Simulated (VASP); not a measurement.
# CsH (Pm-3m) in VASP: phonons with PBE

Aim: the phonons of CsH with PBE.

Program: VASP 6.6.1. These are calculated values, not measurements. Logs are shortened: lines on timing, memory, paths and dates and some standing lists are left out, and cuts for length are marked.

**1. The structure**

Symmetry: Pm-3m, No. 221, cubic system. The conventional cell has a = 3.861 Å, b = 3.861 Å, c = 3.861 Å, α = 90.00°, β = 90.00°, γ = 90.00°. Cs (site symmetry m-3m) is surrounded by 8 H at 3.34 Å. Around H (site symmetry m-3m) lie 8 Cs at 3.34 Å.

The cell comes from a database or a generator and needn't be the stable form of this composition.

**2. Phonons, PBE**

Contents of INCAR:

```
ALGO     = Fast           # electronic algorithm
EDIFF    = 1E-8           # SCF threshold, eV
ENCUT    = 520            # plane-wave cutoff, eV
GGA      = PE             # functional
IBRION   = 8              # ionic algorithm
ISIF     = 2              # what is computed and relaxed
ISMEAR   = 0              # smearing method
LASPH    = T              # aspherical terms in the spheres
LCHARG   = F              # write CHGCAR
LEPSILON = T              # dielectric tensor by DFPT
LREAL    = F              # projectors in reciprocal space
LWAVE    = F              # write WAVECAR
NBANDS   = 12             # bands
NELM     = 100            # most SCF steps
NSW      = 1              # ionic steps
PREC     = Accurate       # precision mode
SIGMA    = 0.01           # smearing width, eV
```

Contents of KPOINTS:

```
k-points
0
Gamma
  6 6 6
```

Contents of POSCAR:

```
CsH
1.0
    3.8612000000      0.0000000000      0.0000000000
    0.0000000000      3.8612000000      0.0000000000
    0.0000000000      0.0000000000      3.8612000000
Cs H
1 1
Direct
    0.0000000000      0.0000000000      0.0000000000
    0.5000000000      0.5000000000      0.5000000000
```

Potentials or basis: VASP PAW PBE potentials, release 64 (Cs_sv, H).

Run with:

```console
$ cat potpaw_PBE.64/Cs_sv/POTCAR potpaw_PBE.64/H/POTCAR > POTCAR
$ mpirun -np 1 vasp_std > vasp.out
```

OUTCAR:

```text
EDIFF = 1E-8
   ENCUT = 520
   GGA = PE
   IBRION = 8
   ISIF = 2
   ISMEAR = 0
   LASPH = T
   LEPSILON = T
   LREAL = F
   NELM = 100
   NSW = 1
   PREC = Accurate

 ion  position               nearest neighbor table
   1  0.000  0.000  0.000-
   2  0.500  0.500  0.500-

  LATTYP: Found a simple cubic cell.
 ALAT       =     3.8612000000

  Lattice vectors:

 A1 = (   3.8612000000,   0.0000000000,   0.0000000000)
 A2 = (   0.0000000000,   3.8612000000,   0.0000000000)
 A3 = (   0.0000000000,   0.0000000000,   3.8612000000)

Analysis of symmetry for initial positions (statically):
=====================================================================
 Subroutine PRICEL returns:
 Original cell was already a primitive cell.

 Routine SETGRP: Setting up the symmetry group for a
 simple cubic supercell.

 Subroutine GETGRP returns: Found 48 space group operations
 (whereof 48 operations were pure point group operations)
 out of a pool of 48 trial point group operations.

The static configuration has the point symmetry O_h .

Analysis of symmetry for dynamics (positions and initial velocities):
=====================================================================
 Subroutine PRICEL returns:
 Original cell was already a primitive cell.

 Routine SETGRP: Setting up the symmetry group for a
 simple cubic supercell.

 Subroutine GETGRP returns: Found 48 space group operations
 (whereof 48 operations were pure point group operations)
 out of a pool of 48 trial point group operations.

The dynamic configuration has the point symmetry O_h .

 Subroutine INISYM returns: Found 48 space group operations
 (whereof 48 operations are pure point group operations),
 and found     1 'primitive' translations

----------------------------------------------------------------------------------------

                                     Primitive cell

  volume of cell :      57.5661

  direct lattice vectors                    reciprocal lattice vectors
     3.861200000  0.000000000  0.000000000     0.258986843  0.000000000  0.000000000
     0.000000000  3.861200000  0.000000000     0.000000000  0.258986843  0.000000000
     0.000000000  0.000000000  3.861200000     0.000000000  0.000000000  0.258986843

  length of vectors
     3.861200000  3.861200000  3.861200000     0.258986843  0.258986843  0.258986843

  position of ions in fractional coordinates (direct lattice)
     0.000000000  0.000000000  0.000000000
     0.500000000  0.500000000  0.500000000

  ion indices of the primitive-cell ions
   primitive index   ion index
                 1           1
                 2           2

----------------------------------------------------------------------------------------

 KPOINTS: k-points

Automatic generation of k-mesh.
 Grid dimensions read from file:
 generate k-points for:    6    6    6

 Generating k-lattice:

  Cartesian coordinates                     Fractional coordinates (reciprocal lattice)
     0.043164474  0.000000000  0.000000000     0.166666667  0.000000000  0.000000000
     0.000000000  0.043164474  0.000000000     0.000000000  0.166666667  0.000000000
     0.000000000  0.000000000  0.043164474     0.000000000  0.000000000  0.166666667
[... 442 lines left out ...]
  ---------------------------------------------------
  free energy    TOTEN  =        -0.47490019 eV

  energy without entropy =       -0.47490019

------------------------ aborting loop because EDIFF is reached ----------------------------------------

--------------------------------------- Ionic step        2  -------------------------------------------

------------------------ aborting loop because EDIFF is reached ----------------------------------------

--------------------------------------- Ionic step        3  -------------------------------------------

------------------------ aborting loop because EDIFF is reached ----------------------------------------

 PIEZOELECTRIC TENSOR FIELD DIRECTION 3  (e Angst)
 -----------------------------------------------------------------------------
    -0.00209  0.00000  0.00000           (  0.00001  0.00000  0.00000)
     0.00000 -0.00209 -0.00000           (  0.00000  0.00001  0.00000)
     0.00000 -0.00000  0.00108           (  0.00000  0.00000  0.00002)

 PIEZOELECTRIC TENSOR FIELD DIRECTION 3  (C/m^2)
 -----------------------------------------------------------------------------
    -0.00058  0.00000  0.00000
     0.00000 -0.00058 -0.00000
     0.00000 -0.00000  0.00030

--------------------------------------- Ionic step        4  -------------------------------------------

------------------------ aborting loop because EDIFF is reached ----------------------------------------

[... ionic steps 5 to 6 ...]

--------------------------------------- Ionic step        7  -------------------------------------------

 Free energy of the ion-electron system (eV)
  ---------------------------------------------------
  ---------------------------------------------------
  free energy    TOTEN  =        -0.01695325 eV

  energy without entropy =       -0.01695325

------------------------ aborting loop because EDIFF is reached ----------------------------------------

 INTERNAL STRAIN TENSOR  FOR ION    2  DIRECTION 1   (eV/Angst):
 -----------------------------------------------------------------------------
    -0.00559 -0.00000  0.00000
     0.00000  0.00432  0.00000
    -0.00000  0.00000  0.00432

 MACROSCOPIC STATIC DIELECTRIC TENSOR (including local field effects in DFT)
 ------------------------------------------------------
           3.575341     0.000000    -0.000000
          -0.000000     3.575341     0.000000
          -0.000000    -0.000000     3.575341
 ------------------------------------------------------

 PIEZOELECTRIC TENSOR (including local field effects)  for field in x, y, z        (e  Angst)
          XX          YY          ZZ          XY          YZ          ZX
  --------------------------------------------------------------------------------
  x     0.00000     0.00000     0.00000     0.00000     0.00000     0.00000
  y     0.00000     0.00000     0.00000     0.00000     0.00000     0.00000
  z     0.00000     0.00000     0.00000     0.00000     0.00000     0.00000

 PIEZOELECTRIC TENSOR (including local field effects)  for field in x, y, z        (C/m^2)
          XX          YY          ZZ          XY          YZ          ZX
  --------------------------------------------------------------------------------
  x     0.00000     0.00000     0.00000     0.00000     0.00000     0.00000
  y     0.00000     0.00000     0.00000     0.00000     0.00000     0.00000
  z     0.00000     0.00000     0.00000     0.00000     0.00000     0.00000

 BORN EFFECTIVE CHARGES (including local field effects) (in |e|, cummulative output)
 ---------------------------------------------------------------------------------
 ion    1
    1     1.17460     0.00000    -0.00000
    2     0.00000     1.17460     0.00000
    3     0.00000    -0.00000     1.17460
 ion    2
    1    -1.17460    -0.00000     0.00000
    2     0.00000    -1.17460     0.00000
    3    -0.00000     0.00000    -1.17460

 INTERNAL STRAIN TENSOR FOR ION    2 for displacements in x,y,z  (eV/Angst):
          X           Y           Z          XY          YZ          ZX
  --------------------------------------------------------------------------------
  x     0.00000     0.00000     0.00000     0.00000     0.00000     0.00000
  y     0.00000     0.00000     0.00000     0.00000     0.00000     0.00000
  z     0.00000     0.00000     0.00000     0.00000     0.00000     0.00000

 SECOND DERIVATIVES (NOT SYMMETRIZED)
 ------------------------------------
               1X          1Y          1Z          2X          2Y          2Z
  1X    -0.302536   -0.000000   -0.000000    0.302536    0.000000    0.000000
  1Y    -0.000000   -0.302536    0.000000    0.000000    0.302536   -0.000000
  1Z     0.000000    0.000000   -0.302536   -0.000000   -0.000000    0.302536
  2X     0.297625    0.000000    0.000000   -0.297625   -0.000000   -0.000000
  2Y     0.000000    0.297625   -0.000000   -0.000000   -0.297625    0.000000
  2Z     0.000000    0.000000    0.297625   -0.000000   -0.000000   -0.297625

 Eigenvectors and eigenvalues of the dynamical matrix
 ----------------------------------------------------

   1 f  =    8.561303 THz    53.792255 2PiTHz  285.574339 cm-1    35.406690 meV
             X         Y         Z           dx          dy          dz
      0.000000  0.000000  0.000000    -0.000000   -0.000000   -0.087127
      1.930600  1.930600  1.930600     0.000000    0.000000    0.996197
[... 21 lines left out ...]
   6 f/i=    0.006080 THz     0.038203 2PiTHz    0.202816 cm-1     0.025146 meV
             X         Y         Z           dx          dy          dz
      0.000000  0.000000  0.000000     0.017628   -0.040676    0.995210
      1.930600  1.930600  1.930600     0.001542   -0.003557    0.087040

--------------------------------------------------------------------------------------------------------

 MACROSCOPIC STATIC DIELECTRIC TENSOR IONIC CONTRIBUTION
 ------------------------------------------------------
          14.451975     0.000000    -0.000000
           0.000000    14.451975    -0.000000
          -0.000000    -0.000000    14.451975
 ------------------------------------------------------

 ELASTIC MODULI CONTR FROM IONIC RELAXATION (kBar)
 Direction    XX          YY          ZZ          XY          YZ          ZX
 --------------------------------------------------------------------------------
 XX           0.0000      0.0000      0.0000      0.0000      0.0000      0.0000
 YY           0.0000      0.0000      0.0000      0.0000      0.0000      0.0000
 ZZ           0.0000      0.0000      0.0000      0.0000      0.0000      0.0000
 XY           0.0000      0.0000      0.0000      0.0000      0.0000      0.0000
 YZ           0.0000      0.0000      0.0000      0.0000      0.0000      0.0000
 ZX           0.0000      0.0000      0.0000      0.0000      0.0000      0.0000
 --------------------------------------------------------------------------------

 PIEZOELECTRIC TENSOR IONIC CONTR  for field in x, y, z        (C/m^2)
          XX          YY          ZZ          XY          YZ          ZX
  --------------------------------------------------------------------------------
  x     0.00000     0.00000     0.00000     0.00000     0.00000     0.00000
  y     0.00000     0.00000     0.00000     0.00000     0.00000     0.00000
  z     0.00000     0.00000     0.00000     0.00000     0.00000     0.00000
```

Run time: 2.5 min. Hardware: 1 thread of Intel Xeon Platinum 8488C (Sapphire Rapids), shared host; peak memory 0.23 GiB.

What came out:

```
Electronic dielectric tensor (diagonal)                 : 3.58
Born charges (mean of the diagonal)                     : Cs +1.17; H -1.17 e
Highest phonon frequency at Γ, LO-TO splitting left out : 286 cm⁻¹
```

Phonon frequencies in cm⁻¹ (negative: imaginary):
| q point | frequencies |
| --- | --- |
| (0.000, 0.000, 0.000) | 0 0 0 286 286 286 |

Electronic dielectric tensor:
```
3.58 0.00 0.00
0.00 3.58 0.00
0.00 0.00 3.58
```

Born effective charge tensors (e):
atom 1, Cs
```
1.17 0.00 0.00
0.00 1.17 0.00
0.00 0.00 1.17
```
atom 2, H
```
-1.17  0.00  0.00
 0.00 -1.17  0.00
 0.00  0.00 -1.17
```
